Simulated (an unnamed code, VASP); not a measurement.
# Si72O143 (V_O (F centre)): VASP beside the unnamed code, part 2 of 2

Wanted: the spread between two codes on one cell, functional and k mesh. The cell is taken from a series of runs on this material, whose earlier steps may have relaxed, scaled, displaced or heated it; both programs get it as it stands.

VASP 6.6.1 and the unnamed code.

So far: The starting structure; the unnamed code: single point, PBE.

### 3. VASP: single point, PBE

Level of this step: PBE, spin-polarised from a ferromagnetic start; plane waves and PAW (Si, O) (VASP).

The same cell, functional, mesh and smearing now go to VASP, with its own data sets.

Lines of VASP's logs that name or quote its potential files are left out.

INCAR

```
SYSTEM = Si72O143
PREC = Accurate
ENCUT = 520
EDIFF = 1E-06
NELM = 200
ISMEAR = -1
SIGMA = 0.01
LREAL = Auto
ALGO = Normal
GGA = PE
NBANDS = 723
ISPIN = 2
MAGMOM = 0 0 0 0 0 0 0 0 0 0 0 0 0 0 0 0 0 0 0 0 0 0 0 0 0 0 0 0 0 0 0 0 0 0 0 0 0 0 0 0 0 0 0 0 0.01 0 0 0 0 0 0 0 0 0 0 0 0 0 0 0 0 0 0 0 0.01 0 0 0 0 0 0 0 0 0 0.01 0.01 0.01 0.01 0 0 0.01 0 0 0.01 0 0 0.01 0.01 0.01 0 0 0.01 0 0 0 0 0 0.01 0.01 0.01 0.01 0.01 0 0.01 0 0 0 0 0 0 0.01 0.01 0 0 0 0.01 0.01 0.01 0.01 0 0 0 0.01 0.01 0.02 0.01 0 0.01 0.01 0.01 0 0 0 0 0.01 0.01 0 0 0 0.01 0.01 0.01 0.01 0 0.01 0.01 0.01 0.01 0 0.01 0 0.01 0 0 0.01 0 0 0.01 0.01 0.03 0 0 0 0.03 0.01 0.03 0.01 0.01 0 0.01 0.01 0 0.01 0 0 0.01 0 0 0 0 0 0.01 0.01 0.01 0 0 0 0.01 0.01 0.01 0.01 0.01 0 0.02 0.01 0 0.01 0 0 0.01 0.01 0 0.01 0 0 0 0.01 0.01 0 0 0.01 0.01 0.01 0.01 0.01
LORBIT = 11
LWAVE = .FALSE.
LCHARG = .FALSE.
ISIF = 2
NUPDOWN = 2
LASPH = .TRUE.
GGA_COMPAT = .FALSE.
```

POSCAR

```
Si72O143
1.0
   -5.0210274266      8.6966746091     11.0189520783
   10.0420548533      0.0000000000     11.0189520783
    7.5315411399     13.0450119137      0.0000000000
Si O
72 143
Direct
    0.2146825095      0.4528494524      0.1898890002
    0.4647772761      0.2010290958      0.0290344495
[... 4 atom lines left out ...]
    0.2074095327      0.4526671798      0.5244635755
    0.4625519331      0.2115222542      0.3644285646
[... 5 atom lines left out ...]
    0.4623967617      0.2084691915      0.6924036440
[... 3 atom lines left out ...]
    0.2496974573      0.2499651881      0.6723009232
[... 3 atom lines left out ...]
    0.2847592264      0.5490235768      0.3012461994
[... 3 atom lines left out ...]
    0.4654068521      0.6920466913      0.3588065806
[... 1 atom line left out ...]
    0.2886514881      0.5382084614      0.6315024667
[... 8 atom lines left out ...]
    0.7147660996      0.4526916199      0.1897466559
[... 5 atom lines left out ...]
    0.7123107413      0.4499306943      0.5229424349
[... 1 atom line left out ...]
    0.5353117773      0.3160160722      0.4688924854
[... 2 atom lines left out ...]
    0.7499408550      0.2517884993      0.3397770246
[... 2 atom lines left out ...]
    0.5360020679      0.2986782158      0.8068175709
[... 6 atom lines left out ...]
    0.7869020866      0.5474777087      0.3011113185
    0.5002098106      0.5016655901      0.1757164277
[... 5 atom lines left out ...]
    0.5044381151      0.4765079896      0.4972432622
[... 14 atom lines left out ...]
    0.4901906514      0.4124275523      0.1433105019
[... 5 atom lines left out ...]
    0.2590683889      0.3418158136      0.5756671189
[... 1 atom line left out ...]
    0.4810658546      0.2934653583      0.4024389780
[... 4 atom lines left out ...]
    0.2577615633      0.4728089172      0.4076825789
[... 1 atom line left out ...]
    0.3449377288      0.2249829988      0.3857256407
[... 3 atom lines left out ...]
    0.4802256851      0.2813442737      0.7407100133
[... 5 atom lines left out ...]
    0.2620759684      0.4677331120      0.7410641809
[... 1 atom line left out ...]
    0.3451526803      0.2208563518      0.7140328075
[... 5 atom lines left out ...]
    0.4037197065      0.5306413961      0.2615382962
    0.2382826327      0.6615702172      0.3088230276
[... 7 atom lines left out ...]
    0.2243558584      0.5315714358      0.5664593857
    0.4921470988      0.7659166319      0.3998738132
[... 1 atom line left out ...]
    0.4041647673      0.4988331637      0.5825547353
    0.2615930335      0.6517005136      0.6344356117
[... 4 atom lines left out ...]
    0.3464954688      0.7145484453      0.3831047275
[... 13 atom lines left out ...]
    0.7635600181      0.3407034376      0.2408049632
[... 4 atom lines left out ...]
    0.7374499766      0.1593295367      0.3141664015
[... 1 atom line left out ...]
    0.5150007790      0.2264335024      0.2484694935
[... 1 atom line left out ...]
    0.5960999110      0.4680360807      0.2183638572
[... 1 atom line left out ...]
    0.5090626348      0.0990507909      0.4174473170
    0.7630292633      0.3397730134      0.5766533819
[... 2 atom lines left out ...]
    0.6541411835      0.2890970407      0.4217420840
[... 1 atom line left out ...]
    0.7368739832      0.1586042692      0.6457107980
[... 1 atom line left out ...]
    0.5124065678      0.2376894216      0.5760069653
    0.7635865893      0.4689892681      0.4064493118
    0.5954597221      0.4595318559      0.5440031451
[... 1 atom line left out ...]
    0.5109945802      0.0947218689      0.7400579059
[... 13 atom lines left out ...]
    0.7398875683      0.5303691774      0.2268558758
[... 5 atom lines left out ...]
    0.5136043140      0.7137300634      0.2415361527
[... 3 atom lines left out ...]
    0.5072873114      0.5758803291      0.4060742480
[... 22 atom lines left out ...]
    0.8454914949      0.7133053884      0.7150285356
```

KPOINTS

```
Automatic mesh
0
Gamma
1 1 1
0 0 0
```

Potentials, in the order of the species: Si and O (PBE family, release 64).

The run is started by

```bash
$ export OMP_NUM_THREADS=3
$ mpirun -np 1 vasp_gam
```

Numbers of over 12 decimals in the logs are rounded to 6 here.

Output:

```text
[banner, memory and clock lines left out]
running    1 mpi-ranks, on    1 nodes
[...]
Offloading initialized ...    1 GPUs detected
[...]
LDA part: xc-table for (Slater+PW92), standard interpolation
 POSCAR, INCAR and KPOINTS ok, starting setup
[...]
entering main loop
       N       E                     dE             d eps       ncg     rms          rms(c)
DAV:   1     0.106613684381E+05    0.10661E+05   -0.68101E+05  2972   0.155E+03
DAV:   2    -0.953212492893E+03   -0.11615E+05   -0.11278E+05  3554   0.380E+02
DAV:   3    -0.189786091807E+04   -0.94465E+03   -0.93895E+03  3448   0.115E+02
DAV:   4    -0.191729641193E+04   -0.19435E+02   -0.19351E+02  3472   0.178E+01
[...]
DAV:  21    -0.169185198730E+04   -0.26571E-05   -0.15147E-05  3384   0.607E-03    0.939E-03
DAV:  22    -0.169185198976E+04   -0.24640E-05   -0.47236E-06  2720   0.362E-03    0.136E-02
DAV:  23    -0.169185198898E+04    0.78062E-06   -0.15280E-06  2296   0.306E-03
   1 F= -.16918520E+04 E0= -.16918432E+04  d E =-.176039E-01  mag=     1.9999
```

OUTCAR, selected parts (step 3):

```text
 magnetization (x)
# of ion       s       p       d       tot
------------------------------------------
    1        0.002  -0.000   0.000   0.002
    2        0.002  -0.000   0.000   0.001
    3        0.002  -0.000   0.000   0.002
    4        0.002  -0.000   0.000   0.002
    5        0.002  -0.000   0.000   0.002
    6        0.002  -0.000   0.000   0.002
    7        0.002   0.000   0.000   0.002
    8        0.002   0.000   0.000   0.002
    9        0.002  -0.000   0.000   0.002
   10        0.002  -0.000   0.000   0.002
   11        0.002  -0.000   0.000   0.002
   12        0.002  -0.000   0.000   0.002
   13        0.002   0.000   0.000   0.002
[...]
--------------------------------------------------
tot          0.355   0.755   0.000   1.110

[... 2 further parts left out ...]
[key lines of the parts left out:]
E-fermi :   0.6395
```

The run ends at a pressure of 0.40 GPa, with forces up to 1.1 eV/Å.

### 4. Side by side

Known differences besides the potentials themselves: VASP starts from the moments at which the unnamed code ended; the cutoff is 420 eV in the unnamed code and 520 eV in VASP (PREC = Accurate, projectors in real space). Total energies have different zeros and are not compared.

Both answers:

| quantity | unnamed code | VASP | difference |
| --- | --- | --- | --- |
| total moment, fixed by the input (μB) | 2.00 | 2.00 | 0.00 |

Forces on 8 of the 215 atoms, those with the largest forces and the largest differences (eV/Å; atoms numbered as in POSCAR):

| atom | unnamed code x, y, z | VASP x, y, z |
| --- | --- | --- |
| Si14 | 0.229, 0.339, -0.382 | 0.212, 0.325, -0.369 |
| Si43 | -0.318, 0.268, 0.362 | -0.318, 0.262, 0.355 |
| Si45 | -0.948, -0.031, -0.601 | -0.875, -0.029, -0.547 |
| Si48 | -0.449, -0.087, 0.272 | -0.424, -0.075, 0.256 |
| Si65 | 0.918, 0.048, 0.689 | 0.855, 0.049, 0.633 |
| O88 | 0.291, 0.256, 0.381 | 0.276, 0.244, 0.364 |
| O160 | 0.540, 0.011, -0.145 | 0.520, 0.005, -0.134 |
| O192 | -0.318, 0.301, -0.339 | -0.299, 0.290, -0.331 |

The forces differ by 8.2 meV/Å r.m.s., which is 8.3 % of the r.m.s. force of 0.100 eV/Å (both taken over all components).

### 5. Results

* r.m.s. force difference (single point, PBE): 8.2 meV/Å

The r.m.s. force difference is 8.2 meV/Å (single point, PBE), within the 12 meV/Å picked in this series as the mark of a large difference. Such differences can come from data sets, numerical settings and the points named under the comparisons, not from the functional's error against experiment.

[Lines on the potential files, build, host, timing and source positions are cut from VASP's logs without a mark.]

[Logs are printed without paths, hosts, clocks, repeated set-up lines and the standing remarks that a program may print on its own settings, such as how far it seeks lower states.]

[Hosts, paths, dates, database ids (printed as entryN), source tags and the programs' standing remarks are cut or masked in the printed files.]

[VASP runs that did not converge can be left out without a line of their own.]
